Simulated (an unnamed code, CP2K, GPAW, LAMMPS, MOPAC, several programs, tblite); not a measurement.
# Cd2TeSe from cheap methods to r2SCAN

Cd2TeSe is computed with 13 methods, from the cheapest up to r2SCAN.

Computed with LAMMPS, MOPAC, tblite, CP2K, GPAW, the unnamed code (versions at each run) (no spin polarisation, static lattice; gaps from single points on the cell relaxed beforehand with r²SCAN, unless a step's input says otherwise).

## 1. The structure to begin with

It takes space group R3m (No. 160, trigonal). Conventional cell: a = 4.491 Å, b = 4.491 Å, c = 21.990 Å, α = 90.00°, β = 90.00°, γ = 120.00°. Around Se (site symmetry 3m) lie 4 Cd at 2.65 to 2.71 Å. Te (site symmetry 3m) is surrounded by 4 Cd at 2.80 to 2.84 Å. Around Cd (site symmetry 3m) lie 3 Se at 2.71 Å and 1 Te at 2.84 Å. Cd (site symmetry 3m) has 1 Se at 2.65 Å and 3 Te at 2.80 Å as nearest neighbours.

Structure file:

```
Se Te Cd
1.0
     2.24532    1.29633    7.33005
    -2.24532    1.29633    7.33005
     0.00000   -2.59267    7.33005
Se Te Cd
1 1 2
Direct
  0.99907 0.99907 0.99907
  0.50106 0.50106 0.50106
  0.63013 0.63013 0.63013
  0.11974 0.11974 0.11974
```

The structure type (ordered alloy on zincblende lattice) is imposed and need not be the compound's stable one.

**Question.** The methods are CdTeSe.bop.table, CdTeZnSeHgS0.sw, PM6, PM7, GFN1-xTB (tblite), GFN2-xTB (tblite), PBE/DZVP, PBE/single-zeta, PBE/SZV, coarse PBE, GLLB-SC, PBE, r2SCAN. What gap does r2SCAN give on this cell, and which other methods (full PBE left aside) come nearest to r2SCAN and farthest in gap, volume and bulk modulus?

```
                                               quantity                                     value
                                                 r2SCAN     gap 0.64 eV, 32.00 Å³/atom, B₀ 45 GPa
         gap: nearest and farthest of the other methods        GLLB-SC (+0.12 eV), PM7 (+3.83 eV)
      volume: nearest and farthest of the other methods  PM7 (-1.7 %), GFN2-xTB (tblite) (+9.1 %)
bulk modulus: nearest and farthest of the other methods      CdTeZnSeHgS0.sw (+4 %), PM7 (+177 %)
```

What this shows: For the gap, of the 8 methods compared (full PBE left aside), GLLB-SC comes nearest to r2SCAN and PM7 is farthest. Among the 6 methods compared for the volume (full PBE left aside), PM7 is nearest to r2SCAN and GFN2-xTB (tblite) farthest. Among the 6 methods compared for the bulk modulus (full PBE left aside), CdTeZnSeHgS0.sw is nearest to r2SCAN and PM7 farthest. Classical potentials are fitted to lattice constants of common crystals, so a close volume there is built in, not predicted. A minimal basis or a coarse cutoff and mesh shifts results by its own error, so closeness to r2SCAN can be chance. Cluster runs see only the k-points that fold onto the zone centre, so their gaps can miss the band edges. GLLB-SC is compared with its derivative discontinuity added. PM6 ended in an unphysical state and is left out of the comparison. No volume is given for CdTeSe.bop.table, PBE/single-zeta, coarse PBE, which can hide a larger miss. CPU times on this cell: r2SCAN, 47 s. GFN1-xTB (tblite) disagrees with r2SCAN even on whether there is a gap. r2SCAN is a yardstick, not the truth: it usually gives gaps below the measured ones. Spin-orbit coupling is left out throughout.

Hardware for the timed runs behind this: 1 to 2 threads of Arm Neoverse V1. The hosts were shared with other jobs. The unnamed code was a development build.
